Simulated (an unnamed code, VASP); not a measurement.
## Two plane-wave programs on Mn

INCAR

```
SYSTEM = Mn
  ALGO = Normal
  EDIFF = 1E-6
  ENCUT = 520
  GGA = PS
  ISIF = 2
  ISMEAR = -1
  LASPH = .True.
  LCHARG = .True.
  LELF = .True.
  LREAL = .False.
  LVHAR = .True.
  LWAVE = .False.
  NBANDS = 20
  NELM = 80
  PREC = Accurate
  SIGMA = 0.1
```

The input KPOINTS:

```
k-points
0
Gamma
  13 13 13
  0 0 0
```

File POSCAR:

```
Mn
1.0
    0.0000000000      2.4417303927      2.4417303927
    2.4417303927      0.0000000000      2.4417303927
    2.4417303927      2.4417303927      0.0000000000
Mn
2
Direct
    0.1250000000      0.1250000000      0.1250000000
    0.8750000000      0.8750000000      0.8750000000
```

Input for the unnamed code:

```yaml
crystal:
  lattice:
    - [0.0, 2.4417303927, 2.4417303927]
    - [2.4417303927, 0.0, 2.4417303927]
    - [2.4417303927, 2.4417303927, 0.0]
  atoms:
    - { symbol: Mn, position: [0.125, 0.125, 0.125] }
    - { symbol: Mn, position: [0.875, 0.875, 0.875] }
hamiltonian:
  xc: pbesol
  pseudopotentials:
    kind: paw
    paw:
      Mn: "pseudopotentials/Mn.paw"
basis:
  ecutwfc: 420
  fft_grid_basis: typed
kpoints:
  mp_grid: { grid: [13, 13, 13], shift: [0, 0, 0] }
magnetization:
  spin_polarized: false
scf:
  occupations: { method: fermi_dirac, width: 0.1 }
  lower_state_search: "off"
output:
  stress: true
```

Alike in both runs: task single point; functional PBEsol; k mesh 13 × 13 × 13; occupations fermi-dirac, width 0.1 eV; no spin polarisation.

```csv
,VASP,unnamed code
version,VASP 6.6.1,unnamed code
potentials or method,"VASP PAW PBE potentials, release 64 (Mn_pv)","plane waves (420 eV) with PAW, scalar-relativistic"
plane-wave cutoff (eV),520,420
valence electrons in the cell,26,30
```

|  | VASP | unnamed code | unnamed code less VASP |
| --- | --- | --- | --- |
| pressure (GPa) | 0.6 | 0.0 | -0.63 |

The functional is the same, so the differences come from potentials, cutoffs and numerics. The two sets of potentials don't hold the same shells in valence. The unnamed code warned: «pseudo_functional_mismatch».

Caveats: the PAW data sets were made with another functional, which shifts forces and pressure a little (VASP); the run has no spin polarisation. Spin polarisation is off, so any magnetic state and its effect on volume and gap are missing.
